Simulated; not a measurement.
A run on TlI

Input of a DFT run with an electronic-structure code (development build), a test cell that isn't relaxed; energies in eV and lengths in Å:

```yaml
crystal:
  lattice:
    - [4.205, 0, 0]
    - [0, 4.205, 0]
    - [0, 0, 4.205]
  atoms:
    - { symbol: Tl, position: [0, 0, 0] }
    - { symbol: I, position: [0.5, 0.5, 0.5] }
kpoints:
  mp_grid: { grid: [6, 6, 6] }
hamiltonian:
  xc: pbe
  pseudopotentials: { kind: paw, source: jth }
  dispersion: none
scf:
  occupations: { method: fixed }
dielectric: {}
```

Command: `dft run input.yaml --threads 11`

It ran on JTH PAW at 1800 eV.

(1) What clamped-ion dielectric tensor of the whole cell results, and what Born charges (diagonal parts)?

(2) How long does it take on 1 NVIDIA GB300 GPU, shared host?

Answers

(1) 
```
7.03 0.00 0.00
0.00 7.03 0.00
0.00 0.00 7.03
```
```
atom    Zxx    Zyy    Zzz
 Tl1   2.22   2.22   2.22
  I2  -2.22  -2.22  -2.22
```

(2) About 14 s of wall time, 2.6 GiB of host memory.
